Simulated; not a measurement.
**ZrB: convergence with smearing width**

Input of the first run (smearing width 0.3 eV); the others differ in this setting and in those tied to it:

File input.yaml:

```yaml
crystal:
  lattice:
    - [1.96143346, -1.98571627, 0.0]
    - [1.96143346, 1.98571627, 0.0]
    - [0.0, 0.0, 4.01394563]
  atoms:
    - { symbol: Zr, position: [0.017192, 0.00434, 0.496611] }
    - { symbol: B, position: [0.505392, 0.512229, 0.508632] }
hamiltonian:
  xc: r2scan
  pseudopotentials: { kind: paw }
kpoints:
  mp_grid: { grid: [7, 7, 5] }
scf:
  occupations: { method: gaussian, width: 0.3 }
output:
  forces: true
  stress: true
  eigenvalues: true
```

Potentials or basis: built-in PAW.

Command:

```sh
$ dft run input.yaml --threads 2 --pin off --max-ram 5632MiB --backend cpu --events-out ev --progress --plain --runs-dir out
```

The cell isn't the ideal one: atoms moved at random, drawn with an rms of 0.05 Å.

The cell was built by a generator and needn't be a form met in nature.

Hardware: 2 threads of Arm Neoverse V2 (shared host).

Problem. The values tried are 0.3 eV, 0.2 eV, 0.15 eV, 0.1 eV, 0.05 eV, 0.025 eV, 0.01 eV, 0.005 eV, loosest first. From which on does the pressure stay within 0.1 GPa of the tightest run that finished?

Solution. From 0.025 eV on.

| smearing width | energy less the tightest run, at zero smearing (meV/atom) | pressure (GPa) | largest force (eV/Å) | SCF cycles | CPU time (s) | peak memory (GiB) |
| --- | --- | --- | --- | --- | --- | --- |
| 0.3 eV | -0.18 | 78.00 | 1.296 | 7 | 11 | 0.43 |
| 0.2 eV | -0.28 | 77.84 | 1.294 | 8 | 12 | 0.43 |
| 0.15 eV | -0.17 | 77.75 | 1.291 | 8 | 12 | 0.43 |
| 0.1 eV | -0.09 | 77.69 | 1.289 | 8 | 12 | 0.43 |
| 0.05 eV | -0.03 | 77.80 | 1.288 | 8 | 13 | 0.43 |
| 0.025 eV | -0.02 | 78.00 | 1.285 | 6 | 11 | 0.43 |
| 0.01 eV | -0.01 | 78.05 | 1.285 | 6 | 11 | 0.43 |
| 0.005 eV | 0.00 | 78.05 | 1.285 | 8 | 12 | 0.43 |

Against the tightest run, the energy stays within 1 meV/atom from 0.3 eV on; the largest force stays within 0.005 eV/Å from 0.1 eV on. Narrower smearing needs a denser k mesh, so at a fixed mesh the narrowest width isn't the most accurate. The tightest run that finished is the yardstick and may itself not be fully converged.

Caveat, for the tightest run too: the PAW data sets come from PBE, with cores solved anew for the run's functional, which leaves a small shift of forces and pressure.
